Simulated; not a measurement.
An input and the part of its output that reports the observables at the nuclei.

The cell is a measured structure from the Crystallography Open Database (COD), its atoms then relaxed with PBE in this cell.

```yaml
crystal:
  lattice:
    - [5.12418, 0.0, 0.0]
    - [0.0, 5.20803, 0.0]
    - [-0.8308033658, 0.0, 5.2171941839]
  atoms:
    - { symbol: Zr, position: [0.2770124027, 0.0417874522, 0.2096750153] }
    - { symbol: Zr, position: [0.7229875973, 0.5417874522, 0.2903249847] }
    - { symbol: Zr, position: [0.7229875973, 0.9582125478, 0.7903249847] }
    - { symbol: Zr, position: [0.2770124027, 0.4582125478, 0.7096750153] }
    - { symbol: O, position: [0.0740754526, 0.3430907224, 0.3353675708] }
    - { symbol: O, position: [0.9259245474, 0.8430907224, 0.1646324292] }
    - { symbol: O, position: [0.9259245474, 0.6569092776, 0.6646324292] }
    - { symbol: O, position: [0.0740754526, 0.1569092776, 0.8353675708] }
    - { symbol: O, position: [0.4468119198, 0.7585148964, 0.4809872848] }
    - { symbol: O, position: [0.5531880802, 0.2585148964, 0.0190127152] }
    - { symbol: O, position: [0.5531880802, 0.2414851036, 0.5190127152] }
    - { symbol: O, position: [0.4468119198, 0.7414851036, 0.9809872848] }
kpoints:
  mp_grid: { grid: [4, 4, 4] }
scf:
  occupations: { method: fermi_dirac, width: 0.02 }
hamiltonian:
  xc: r2scan
  pseudopotentials: { kind: paw, frozen_core: stored }
output:
  forces: true
  stress: true
  populations: true
  efg: { quadrupole_moments_barn: { Zr: -0.176, O: -0.02558 } }
  write_density: true
  write_potential: true
  elf: true
  volumetric_format: npy
```

```sh
dft run input.yaml --threads 1 --pin off --max-ram 3072MiB --backend cpu --events-out ev --progress --plain --runs-dir out
```

Of the output, the block on the nuclei alone is shown; the set-up, the SCF iterations, energies, forces and stress are cut. One atom of each set with nearly equal values is shown.

```
--- PAW observables at the nuclei: V_zz in 10²¹ V/m², potentials from the cell's mean, atoms counted from 1 ---
  atom   1  Zr V_zz =    +5.890253   η = 0.1864   by run symmetry: allowed   C_q = -25.0669 MHz
            electrostatic potential = -5924.947301 V   contact ρ = none
  atom   5  O  V_zz =    +1.116696   η = 0.9446   by run symmetry: allowed   C_q = -0.6907 MHz
            electrostatic potential = -628.162600 V   contact ρ = none
  atom   9  O  V_zz =    +1.155197   η = 0.9879   by run symmetry: allowed   C_q = -0.7145 MHz
            electrostatic potential = -627.672348 V   contact ρ = none
```

The run took 39 s of wall time (39 s of CPU time) and 0.83 GiB at its peak, on 1 thread of Intel Xeon Platinum 8259CL CPU @ 2.50GHz (Skylake/Cascade Lake) (x86_64; 16 cores open to the job, memory cap 3.0 GiB, no GPU), a shared host with a load of 0.3 a core.

Without spin–orbit coupling (the program notes it for Zr) the gradients can shift by some per cent, and by up to a factor of two, as the program warns.
